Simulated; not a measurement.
# What strain does to ZnBr₂ (3R-MoS2 type)

ZnBr₂ (3R-MoS2 type), relaxed with r2SCAN+rVV10 in a PAW code. Space group R3m (No. 160), trigonal; a = 3.628 Å, c = 19.642 Å in the conventional setting, 24.88 Å³ an atom. Around Zn lie 6 Br at 2.66 Å; around Br lie 3 Zn at 2.66 Å.

The axes x, y and z are those of this cell:
```
Zn Br
1.0
     1.81405    1.04734    6.54745
    -1.81405    1.04734    6.54745
     0.00000   -2.09468    6.54745
Zn Br
1 2
Cartesian
  0.0000 0.0000 0.0001
  0.0000 0.0000 8.1798
  0.0000 0.0000 4.9150
```

Unstrained: The PBE gap is indirect, 2.307 eV (T to Γ), below the direct gap of 2.404 eV at Γ. r2SCAN gives an indirect gap of 2.898 eV, from T to Γ; the least direct gap is 2.996 eV at Γ. HSE06 gives an indirect gap of 3.470 eV, from T to Γ; the least direct gap is 3.574 eV at Γ. Meshes: PBE 8×8×8, r2SCAN 8×8×8, HSE06 6×6×6. Strains are changes of length per length. After each strain the atoms were relaxed again with r2SCAN+rVV10 within the symmetry that the strain leaves, so tilts or polar shifts that break it weren't tested; points keep the names that they have in the unstrained zone. No spin polarisation. The prototype was imposed, so other structures may be more stable.

Changes of the least gap in eV (an overlap counts as a negative gap):

| strain | volume change (%) | space group | PBE | r2SCAN | HSE06 |
| --- | --- | --- | --- | --- | --- |
| epitaxial -4.0 % in the xy plane, free normal strain +1.30 % | -6.6 | R3m | +0.046 | -0.074 | +0.037 |
| isotropic -2.0 % on every length | -5.9 | R3m | +0.065 | +0.086 | +0.080 |
| epitaxial +0.5 % in the xy plane, free normal strain -0.16 % | +0.8 | R3m | -0.021 | -0.025 | -0.024 |
| uniaxial +4.0 % along z | +4.0 | R3m | +0.035 | +0.025 | +0.029 |
| isotropic -1.5 % on every length | -4.4 | R3m | +0.049 | +0.065 | +0.060 |

Epitaxial -4.0 % in the xy plane, free normal strain +1.30 %. HSE06: the gap goes from 3.470 to 3.507 eV (+0.037 eV); the edges move from T → Γ to T → L. Stress change with PBE, compression positive: xx +5.83, yy +5.83, zz +0.41 GPa.

Isotropic -2.0 % on every length. HSE06: the gap goes from 3.470 to 3.550 eV (+0.080 eV). Stress change with PBE, compression positive: xx +3.00, yy +3.00, zz +1.29 GPa. For HSE06, dE_g/d ln V = -1.3 eV over this step.

Epitaxial +0.5 % in the xy plane, free normal strain -0.16 %. HSE06: the gap goes from 3.470 to 3.446 eV (-0.024 eV). Stress change with PBE, compression positive: xx -0.60, yy -0.60, zz -0.03 GPa.

Uniaxial +4.0 % along z, other directions held. HSE06: the gap goes from 3.470 to 3.499 eV (+0.029 eV). Stress change with PBE, compression positive: xx -0.24, yy -0.24, zz -0.92 GPa.

Isotropic -1.5 % on every length. HSE06: the gap goes from 3.470 to 3.530 eV (+0.060 eV). Stress change with PBE, compression positive: xx +2.18, yy +2.18, zz +0.91 GPa. For HSE06, dE_g/d ln V = -1.3 eV over this step.

The runs are scalar-relativistic, without spin-orbit coupling.

Wall time of the runs with 3 atoms in the input: PBE single point (6 runs), 4.4 to 8.7 s each; r2SCAN single point (6 runs), 9.3 to 16 s each; HSE06 single point (6 runs), 4.1 to 6.6 min each. They ran on 2 threads (processor not recorded). Each time covers all that its run computed. The program was a development build.
